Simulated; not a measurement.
**CaB6-type GdB₆**

Method: PBE+U (U_eff = 2 eV on Gd 4f), scalar-relativistic; collinear spin; PAW, 420 eV, 6×6×6 k-mesh, Gaussian smearing of 0.05 eV; PAW files: the program's generated set soft_2.

```yaml
crystal:
  lattice:
    - [4.11017, 0.00000, 0.00000]
    - [0.00000, 4.11017, 0.00000]
    - [0.00000, 0.00000, 4.11017]
  atoms:
    - { symbol: Gd, position: [0.00000, 0.00000, 0.00000] }
    - { symbol: B, position: [0.19915, 0.50000, 0.50000] }
    - { symbol: B, position: [0.80085, 0.50000, 0.50000] }
    - { symbol: B, position: [0.50000, 0.50000, 0.19915] }
    - { symbol: B, position: [0.50000, 0.50000, 0.80085] }
    - { symbol: B, position: [0.50000, 0.19915, 0.50000] }
    - { symbol: B, position: [0.50000, 0.80085, 0.50000] }
```

The start was a prototype's sites filled with these elements; the Crystallography Open Database holds the compound in this structure.

Magnetic state: ferromagnetic, site spin moments Gd 6.87 μB.

The pressure at this geometry is 0.0 GPa.

Which orbitals carry the states at the Fermi level, and how many states are there?

Within 0.1 eV of it: Gd 4f 38 %, B 2p 32 %, Gd 5d 27 % (shares among the projected shells). The density of states at the Fermi level is about 1.3 states/eV per cell, averaged over 0.3 eV.

Density of states (tetrahedra, averaged over 0.4 eV; states/eV per cell of 7 atoms; energy in eV from the Fermi level):

| E (eV) | DOS |
| --- | --- |
| -5.65 | 2.7 |
| -5.25 | 3.2 |
| -4.85 | 1.9 |
| -4.45 | 3.0 |
| -4.05 | 2.7 |
| -3.65 | 3.4 |
| -3.25 | 3.6 |
| -2.85 | 2.6 |
| -2.45 | 1.2 |
| -2.05 | 0.6 |
| -1.65 | 0.1 |
| -1.25 | 0.4 |
| -0.85 | 0.6 |
| -0.45 | 0.9 |
| -0.05 | 1.2 |
| 0.35 | 5.3 |
| 0.75 | 12.2 |
| 1.15 | 1.8 |
| 1.55 | 2.0 |
| 1.95 | 3.0 |
| 2.35 | 3.3 |
| 2.75 | 4.0 |

Scalar-relativistic only: spin–orbit splittings of the heavy atoms' levels are missing. Site moments are of spin, integrated over atomic spheres. Only parallel moments were tried, so the real magnetic order may be another.

Run times: of two timed runs behind this (inputs of 7 atoms), the shorter needed 3 s of wall time and the longer 18 s, on 4 threads of Arm Neoverse V1. Among them: PBE+U single point, 3 s. Launch command: `dft run input.yaml --threads 4 --pin off --max-ram 8192MiB --backend cpu --events-out ev --progress --plain --runs-dir out`. The hosts were shared, so the times are rough. The program was a development build.
